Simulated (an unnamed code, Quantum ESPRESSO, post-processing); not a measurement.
# Gate doping of H-SiC-F chair, 1 layer, part 6 of 7

How rigid are the bands of H-SiC-F chair, 1 layer under field-effect doping?

Quantum ESPRESSO 7.5; plane-wave DFT, PBE, GBRV ultrasoft pseudopotentials; geometry by the unnamed code with PAW datasets.

So far. Step 14 (Band structure: charge 0.0495 e against a gate): Along this path the valence top lies at Γ and the conduction bottom at Γ.

**18. Potential by pp.x**

File g3.pot.in:

```
&inputpp
  prefix = 'g3'
  outdir = './out'
  filplot = 'g3.pot.dat'
  plot_num = 11
/
```

The run is started by

```sh
$ OMP_NUM_THREADS=1 mpirun -n 2 pp.x -in g3.pot.in > g3.pot.out
```

Each curve counts from the Fermi level of its own run.

The runs together. The potential energy by z:

```tsv
z (Å)	1.9×10¹³ holes per cm² (eV)	5.7×10¹³ holes per cm² (eV)	1.14×10¹⁴ holes per cm² (eV)
0.0	5.18	5.27	5.35
0.5	5.18	5.27	5.35
1.0	5.18	5.27	5.35
1.5	5.18	5.27	5.35
2.0	5.18	5.27	5.35
2.5	5.18	5.27	5.35
3.0	5.18	5.27	5.35
3.5	5.18	5.27	5.35
4.0	26.3	26.4	26.5
4.5	32.4	32.5	32.6
5.0	32.4	32.5	32.6
5.5	32.7	33.1	33.6
6.0	36.5	39.9	45.0
6.5	36.3	39.4	44.0
7.0	36.1	38.9	42.9
7.5	36.0	38.4	41.9
8.0	8.58	10.6	13.6
8.5	8.41	10.1	12.6
9.0	8.23	9.59	11.6
9.5	8.02	9.04	10.5
10.0	7.53	8.22	9.20
10.5	3.97	4.40	4.99
11.0	-1.95	-1.66	-1.31
11.5	1.54	1.72	1.94
12.0	-5.17	-5.08	-5.00
12.5	-14.6	-14.5	-14.5
13.0	-12.6	-12.6	-12.6
13.5	-4.79	-4.72	-4.67
14.0	1.70	1.78	1.84
14.5	2.34	2.42	2.49
15.0	4.41	4.49	4.57
15.5	5.03	5.11	5.19
16.0	5.15	5.24	5.32
16.5	5.18	5.26	5.34
17.0	5.18	5.27	5.35
17.5	5.18	5.27	5.35
18.0	5.18	5.27	5.35
18.5	5.18	5.27	5.35
19.0	5.18	5.27	5.35
19.5	5.18	5.27	5.35
20.0	5.18	5.27	5.35
20.5	5.18	5.27	5.35
21.0	5.18	5.27	5.35
21.5	5.18	5.27	5.35
22.0	5.18	5.27	5.35
22.5	5.18	5.27	5.35
23.0	5.18	5.27	5.35
23.5	5.18	5.27	5.35
24.0	5.18	5.27	5.35
24.5	5.18	5.27	5.35
25.0	5.18	5.27	5.35
```

**19. Band structure: charge 0.0989 e against a gate**

File g3.bands.in:

```
&control
  prefix = 'g3.bands'
  outdir = './out'
  pseudo_dir = './pseudo'
  calculation = 'bands'
  tefield = .true.
  dipfield = .true.
  gate = .true.
/
&system
  ibrav = 0
  nat = 4
  ntyp = 4
  ecutwfc = 40
  ecutrho = 200
  occupations = 'smearing'
  smearing = 'fd'
  degauss = 0.004
  edir = 3
  emaxpos = 0.216586
  eopreg = 0.01
  eamp = 0.0
  zgate = 0.228586
  block = .true.
  block_1 = 0.149764
  block_2 = 0.307409
  block_height = 2.0
  tot_charge = 0.0989
  nbnd = 14
/
&electrons
  conv_thr = 1e-07
  mixing_beta = 0.4
  electron_maxstep = 120
  mixing_mode = 'local-TF'
/
ATOMIC_SPECIES
  F   18.9984  f_pbe_v1.4.uspp.F.UPF
  C   12.0110  c_pbe_v1.2.uspp.F.UPF
  Si  28.0850  si_pbe_v1.uspp.F.UPF
  H   1.0080  h_pbe_v1.4.uspp.F.UPF
CELL_PARAMETERS angstrom
  3.15849095513818 0.00000000000000 0.00000000000000
  -1.57924547756909 2.73533340477304 0.00000000000000
  0.00000000000000 0.00000000000000 25.37333333330000
ATOMIC_POSITIONS crystal
  F   0.666666666667 0.333333333333 0.430566675287
  C   0.666666666667 0.333333333333 0.486838501504
  Si  0.333333333333 0.666666666667 0.509982429031
  H   0.333333333333 0.666666666667 0.569065363178
K_POINTS crystal_b
4
  0.0000000000 0.0000000000 0.0000000000 14
  0.5000000000 0.0000000000 0.0000000000 14
  0.3333333333 0.3333333333 0.0000000000 14
  0.0000000000 0.0000000000 0.0000000000 1
```

The run is started by

```sh
$ cp -r out/g3.save out/g3.bands.save
$ cp out/g3.xml out/g3.bands.xml
$ OMP_NUM_THREADS=1 mpirun -n 2 pw.x -nk 2 -in g3.bands.in > g3.bands.out
```

The program printed:

```text
[banner, memory and clock lines left out]
Program PWSCF v.7.5 starts
[citation notice left out]

[...]
Message from routine setup:
[...]
bravais-lattice index     =            0
     lattice parameter (alat)  =       5.9687  a.u.
     unit-cell volume          =    1479.3265 (a.u.)^3
     number of atoms/cell      =            4
     number of atomic types    =            4
     number of electrons       =        15.90
     number of Kohn-Sham states=           14
     kinetic-energy cutoff     =      40.0000  Ry
     charge density cutoff     =     200.0000  Ry
     Exchange-correlation=  SLA  PW   PBX  PBC
                           (   1   4   3   4   0   0   0)

[...]
PseudoPot. # 1 for F  read from file:
     ./pseudo/f_pbe_v1.4.uspp.F.UPF
     Pseudo is Ultrasoft, Zval =  7.0
     Generated by new atomic code, or converted to UPF format
     Using radial grid of  799 points,  4 beta functions with:
                l(1) =   0
                l(2) =   0
                l(3) =   1
                l(4) =   1
     Q(r) pseudized with  8 coefficients,  rinner =    0.950   0.950   0.950

     PseudoPot. # 2 for C  read from file:
     ./pseudo/c_pbe_v1.2.uspp.F.UPF
     Pseudo is Ultrasoft + core correction, Zval =  4.0
     Generated by new atomic code, or converted to UPF format
     Using radial grid of  721 points,  4 beta functions with:
                l(1) =   0
                l(2) =   0
                l(3) =   1
                l(4) =   1
     Q(r) pseudized with  8 coefficients,  rinner =    1.100   1.100   1.100

     PseudoPot. # 3 for Si read from file:
     ./pseudo/si_pbe_v1.uspp.F.UPF
     Pseudo is Ultrasoft + core correction, Zval =  4.0
     Generated by new atomic code, or converted to UPF format
     Using radial grid of  899 points,  6 beta functions with:
                l(1) =   0
                l(2) =   0
                l(3) =   1
                l(4) =   1
                l(5) =   2
                l(6) =   2
     Q(r) pseudized with  8 coefficients,  rinner =    0.900   0.900   0.900
                                                       0.900   0.900

     PseudoPot. # 4 for H  read from file:
     ./pseudo/h_pbe_v1.4.uspp.F.UPF
     Pseudo is Ultrasoft, Zval =  1.0
     Generated by new atomic code, or converted to UPF format
     Using radial grid of  615 points,  2 beta functions with:
                l(1) =   0
                l(2) =   0
     Q(r) pseudized with  8 coefficients,  rinner =    0.700

     atomic species   valence    mass     pseudopotential
     F                 7.00    18.99840     F ( 1.00)
     C                 4.00    12.01100     C ( 1.00)
     Si                4.00    28.08500     Si( 1.00)
     H                 1.00     1.00800     H ( 1.00)

      6 Sym. Ops. (no inversion) found

                                    s                        frac. trans.

      isym =  1     identity

 cryst.   s( 1) = (     1          0          0      )
                  (     0          1          0      )
                  (     0          0          1      )

 cart.    s( 1) = (  1.0000000  0.0000000  0.0000000 )
                  (  0.0000000  1.0000000  0.0000000 )
                  (  0.0000000  0.0000000  1.0000000 )

      isym =  2     120 deg rotation - cryst. axis [0,0,1]

 cryst.   s( 2) = (     0          1          0      )
                  (    -1         -1          0      )
                  (     0          0          1      )

 cart.    s( 2) = ( -0.5000000 -0.8660254  0.0000000 )
                  (  0.8660254 -0.5000000  0.0000000 )
                  (  0.0000000  0.0000000  1.0000000 )

      isym =  3     120 deg rotation - cryst. axis [0,0,-1]

 cryst.   s( 3) = (    -1         -1          0      )
                  (     1          0          0      )
                  (     0          0          1      )

 cart.    s( 3) = ( -0.5000000  0.8660254  0.0000000 )
                  ( -0.8660254 -0.5000000  0.0000000 )
                  (  0.0000000  0.0000000  1.0000000 )

      isym =  4     inv. 180 deg rotation - cart. axis [1,0,0]

 cryst.   s( 4) = (    -1          0          0      )
                  (     1          1          0      )
                  (     0          0          1      )

 cart.    s( 4) = ( -1.0000000  0.0000000  0.0000000 )
                  (  0.0000000  1.0000000  0.0000000 )
                  (  0.0000000  0.0000000  1.0000000 )

      isym =  5     inv. 180 deg rotation - cryst. axis [0,1,0]

 cryst.   s( 5) = (     1          1          0      )
                  (     0         -1          0      )
                  (     0          0          1      )

 cart.    s( 5) = (  0.5000000  0.8660254  0.0000000 )
                  (  0.8660254 -0.5000000  0.0000000 )
                  (  0.0000000  0.0000000  1.0000000 )

      isym =  6     inv. 180 deg rotation - cryst. axis [1,1,0]

 cryst.   s( 6) = (     0         -1          0      )
                  (    -1          0          0      )
                  (     0          0          1      )

 cart.    s( 6) = (  0.5000000 -0.8660254  0.0000000 )
                  ( -0.8660254 -0.5000000  0.0000000 )
                  (  0.0000000  0.0000000  1.0000000 )

[...]
number of k points=    43  Fermi-Dirac smearing, width (Ry)=  0.0040
[...]
Dense  grid:    70913 G-vectors     FFT dimensions: (  27,  27, 216)

     Smooth grid:    50341 G-vectors     FFT dimensions: (  25,  25, 200)

     Adding charged plate to compensate the charge of the system - add_gatefield
     see PRB 89, 245406 (2014), works only for 2D systems perpendicular to z
                                i.e. 3rd lattice vector is (0,0,c)

        prefactor of the potential in [Ha a.u.]:     0.020141
               position of the gate within cell:     0.22859
         ion-gate + gate-gate contribution to the total energy:     5.687131
                         gate-gate contribution:     0.015919

        Adding potential to prevent charge spilling into region of the gate
        Potential is linearly increased and decreased within the first/last eopreg of block_size
        block_size =  0.15764 in units of unit cell length
        block_height =  2.00000 in Ry

     The potential is recalculated from file :
     ./out/g3.bands.save/charge-density

     negative rho (up, down):  8.245E-04 0.000E+00

     Adding external electric field

     Computed dipole along edir(3) :
        Elec. dipole         -1.6091 Ry au,         -4.0898 Debye
        Ion. dipole          -1.5992 Ry au,         -4.0648 Debye
        Dipole                1.1594 Ry au,          2.9470 Debye
        Dipole field          0.0098 Ry au,

        Potential amp.       -0.9351 Ry
        Total length         47.4692 bohr

     Starting wfcs are   13 randomized atomic wfcs +    1 random wfcs

     Band Structure Calculation
     Davidson diagonalization with overlap

     Computing kpt #:     1  of    22 on this pool

     Computing kpt #:     2  of    22 on this pool

     Computing kpt #:     3  of    22 on this pool

     Computing kpt #:     4  of    22 on this pool

     Computing kpt #:     5  of    22 on this pool

     Computing kpt #:     6  of    22 on this pool

     Computing kpt #:     7  of    22 on this pool

     Computing kpt #:     8  of    22 on this pool

     Computing kpt #:     9  of    22 on this pool

     Computing kpt #:    10  of    22 on this pool

     Computing kpt #:    11  of    22 on this pool

     Computing kpt #:    12  of    22 on this pool
     c_bands:  1 eigenvalues not converged

     Computing kpt #:    13  of    22 on this pool

     Computing kpt #:    14  of    22 on this pool

     Computing kpt #:    15  of    22 on this pool

     Computing kpt #:    16  of    22 on this pool

     Computing kpt #:    17  of    22 on this pool

     Computing kpt #:    18  of    22 on this pool

     Computing kpt #:    19  of    22 on this pool

     Computing kpt #:    20  of    22 on this pool

     Computing kpt #:    21  of    22 on this pool

     Computing kpt #:    22  of    22 on this pool
     c_bands:  1 eigenvalues not converged

     ethr =  6.29E-10,  avg # of iterations = 80.6

     End of band structure calculation

          k = 0.0000 0.0000 0.0000 (  6217 PWs)   bands (ev):

   -28.7462 -18.1584 -12.2103  -8.9771  -8.8953  -8.8953  -4.8987  -4.8987
    -2.1121  -0.4581   0.0786   0.7187   1.6181   2.0186

          k = 0.0357 0.0206 0.0000 (  6229 PWs)   bands (ev):

   -28.7440 -18.1406 -12.2036  -9.0119  -8.9033  -8.8882  -4.9805  -4.9193
    -2.0570  -0.4271   0.1050   0.7456   1.6446   1.9441

[...]
```

Read from the output:

| Quantity | Value |
| --- | --- |
| valence top, on the run's zero | -4.899 eV |
| conduction bottom, on the run's zero | -2.112 eV |
| gap by band count | 2.787 eV |

Band numbers count within the set of bands kept for display. Electronic bands along the path, in eV, zero at the Fermi level; # counts the bands kept:

```tsv
point	#3	#4	#5	#6	#7	#8	#9	#10
Γ	-3.82	-3.82	0.18	0.18	2.96	4.62	5.15	5.79
halfway	-4.13	-3.82	-1.63	-0.47	3.87	5.22	6.11	6.41
M	-4.44	-4.24	-1.99	-0.90	3.50	4.39	7.38	8.99
halfway	-5.07	-4.18	-2.11	-1.47	4.26	5.46	7.71	7.83
K	-5.44	-4.15	-2.40	-1.57	5.13	5.19	7.98	8.98
halfway	-4.52	-3.82	-1.69	-1.05	4.39	5.58	6.60	6.85
Γ	-3.82	-3.82	0.18	0.18	2.96	4.62	5.15	5.79
```

An edge by band count lies at the Fermi level or within reach of the smearing, so that band is partly filled.

Along this path the valence top lies at Γ and the conduction bottom at Γ.

**20. Induced charge**

Planar mean against z:

```tsv
z (Å)	planar mean (e/Å³)
7	-1.8e-7
8	-6.1e-6
9	-2.0e-4
10	-0.00402
11	-0.00401
12	-0.00116
13	4.0e-5
14	3.6e-4
15	9.1e-5
16	1.3e-5
17	1.2e-6
18	9.9e-8
```

Running integral, electrons below z against z:

z (Å), running integral, electrons below z (e/Å²) and a bar from the least value:
```
      7.5     0.0000 ##############################
      8.0     0.0000 ##############################
      8.5     0.0000 ##############################
      9.0    -0.0001 ##############################
      9.5    -0.0004 #############################
     10.0    -0.0017 ##########################
     10.5    -0.0051 #################
     11.0    -0.0077 ###########
     11.5    -0.0086 #########
     12.0    -0.0085 #########
     12.5    -0.0115 ##
     13.0    -0.0123 
     13.5    -0.0119 #
     14.0    -0.0117 ##
     14.5    -0.0116 ##
     15.0    -0.0115 ##
     15.5    -0.0115 ##
     16.0    -0.0115 ##
     16.5    -0.0114 ##
     17.0    -0.0114 ##
     17.5    -0.0114 ##
     18.0    -0.0114 ##
     18.5    -0.0114 ##
     19.0    -0.0114 ##
     19.5    -0.0114 ##
     20.0    -0.0114 ##
     20.5    -0.0114 ##
     21.0    -0.0114 ##
     21.5    -0.0114 ##
     22.0    -0.0114 ##
     22.5    -0.0114 ##
     23.0    -0.0114 ##
     23.5    -0.0114 ##
     24.0    -0.0114 ##
     24.5    -0.0114 ##
     25.0    -0.0114 ##
```

**21. Projections on atomic orbitals**

Projections on atomic orbitals tell which layers and orbitals hold the states near the zero of energy.

File pdos.in:

```
&projwfc
  prefix = 'g3'
  outdir = './out'
  filpdos = 'pdos'
  Emin = -8.075
  Emax = -2.074
  DeltaE = 0.04
  ngauss = 0
  degauss = 0.005
/
```

The run is started by

```sh
$ OMP_NUM_THREADS=1 mpirun -n 2 projwfc.x -in pdos.in > pdos.out
```

The program printed:

```text
[banner, memory and clock lines left out]
Program PROJWFC v.7.5 starts

          URL

     ./out/g3.save/

     IMPORTANT: XC functional enforced from input :
     Exchange-correlation= PBE
                           (   1   4   3   4   0   0   0)
     Any further DFT definition will be discarded
     Please, verify this is what you really want

     Adding charged plate to compensate the charge of the system - add_gatefield
     see PRB 89, 245406 (2014), works only for 2D systems perpendicular to z
                                i.e. 3rd lattice vector is (0,0,c)

        prefactor of the potential in [Ha a.u.]:     0.020141
               position of the gate within cell:     0.22859
         ion-gate + gate-gate contribution to the total energy:     5.687131
                         gate-gate contribution:     0.015919

        Adding potential to prevent charge spilling into region of the gate
        Potential is linearly increased and decreased within the first/last eopreg of block_size
        block_size =  0.15764 in units of unit cell length
        block_height =  2.00000 in Ry

     negative rho (up, down):  8.245E-04 0.000E+00

     Adding external electric field

     Computed dipole along edir(3) :
        Dipole                1.1594 Ry au,          2.9470 Debye
        Dipole field          0.0098 Ry au,

        Potential amp.       -0.9351 Ry
        Total length         47.4692 bohr

     Gaussian broadening (read from input): ngauss,degauss=   0    0.005000

     Calling projwave ....

  Problem Sizes
  natomwfc =           13
  nbnd     =           14
  nkstot   =           19
  npwx     =         3215
  nkb      =           36

     Atomic states used for projection
     (read from pseudopotential files):

     state #   1: atom   1 (F  ), wfc  1 (l=0 m= 1)
     state #   2: atom   1 (F  ), wfc  2 (l=1 m= 1)
     state #   3: atom   1 (F  ), wfc  2 (l=1 m= 2)
     state #   4: atom   1 (F  ), wfc  2 (l=1 m= 3)
     state #   5: atom   2 (C  ), wfc  1 (l=0 m= 1)
     state #   6: atom   2 (C  ), wfc  2 (l=1 m= 1)
     state #   7: atom   2 (C  ), wfc  2 (l=1 m= 2)
     state #   8: atom   2 (C  ), wfc  2 (l=1 m= 3)
     state #   9: atom   3 (Si ), wfc  1 (l=0 m= 1)
     state #  10: atom   3 (Si ), wfc  2 (l=1 m= 1)
     state #  11: atom   3 (Si ), wfc  2 (l=1 m= 2)
     state #  12: atom   3 (Si ), wfc  2 (l=1 m= 3)
     state #  13: atom   4 (H  ), wfc  1 (l=0 m= 1)

[... projections of each state ...]
Lowdin Charges:

     Atom #   1: total charge =   7.1781, s =  1.8669,
     Atom #   1: total charge =   7.1781, p =  5.3112, pz=  1.4456, px=  1.9328, py=  1.9328,
     Atom #   2: total charge =   4.3960, s =  1.1449,
     Atom #   2: total charge =   4.3960, p =  3.2511, pz=  0.7477, px=  1.2517, py=  1.2517,
     Atom #   3: total charge =   3.0729, s =  0.9489,
     Atom #   3: total charge =   3.0729, p =  2.1239, pz=  0.7568, px=  0.6835, py=  0.6835,
     Atom #   4: total charge =   1.0927, s =  1.0927,
     Atom #   4: total charge =   1.0927, p =  0.0000, pz=  0.0000, px=  0.0000, py=  0.0000,
     Spilling Parameter:   0.0102
```

Read from the output:

```
spilling of the projection : 0.0102
```

The density of states has structure finer than the step of the table below, so its rows give means over 0.2 eV, whole bins alone (the curve runs from -3.00 to 3.04 eV). Peaks (eV: height): -2.28: 1.36, -2.00: 5, -1.40: 3.31, -1.04: 2.76, -0.84: 2.35, -0.52: 1.73, -0.20: 1.85.

Gaussian width 0.005 Ry. Table of density of states by energy, zero at the Fermi level; means over each step:

```tsv
energy (eV)	density of states (states/eV a cell)
-2.8	0
-2.6	0.00590
-2.4	0.492
-2.2	1.25
-2.0	3.97
-1.8	1.53
-1.6	2.24
-1.4	2.55
-1.2	0.898
-1.0	2.01
-0.8	1.73
-0.6	1.02
-0.4	0.565
-0.2	1.14
0.0	0.384
0.2	0.241
0.4	0.00140
0.6	0
0.8	0
1.0	0
1.2	0
1.4	0
1.6	0
1.8	0
2.0	0
2.2	0
2.4	0
2.6	0
2.8	0.00921
```

Projected DOS an atom over height of the atomic layer and energy from the Fermi level. Columns are the atomic layers from the bottom up.

Ten even steps from '_' (0.00 states/eV) to '@' (1.81 states/eV), each cell a mean:
```
________
________
________
________
________
________
________
________
________
________
__..____
..::____
....____
::::..__
==--::__
--....__
##::::..
++....__
@@::::::
::______
________
________
```
Columns: height of the atomic layer (Å) from 10.9 to 14.4 (not evenly spaced); rows upwards: energy from the Fermi level (eV) from -3.00 to 3.04.

The atomic orbitals miss 1.0 % of the occupied states; for empty states the projections can miss much more.

On so few k points the sharp peaks and dips of the DOS are largely sampling.

(Part 6 of 7 ends here.)

[Logs are printed without paths, hosts, clocks, repeated set-up lines and the standing remarks that a program may print on its own settings, such as how far it seeks lower states.]

[Hosts, paths, dates, database ids (printed as entryN), source tags and the programs' standing remarks are cut or masked in the printed files.]

[Maps of the electrostatic potential energy from the unnamed code leave out the sawtooth potential of an applied field or a dipole correction, so their vacuum need not be flat; planar profiles and work functions include it.]
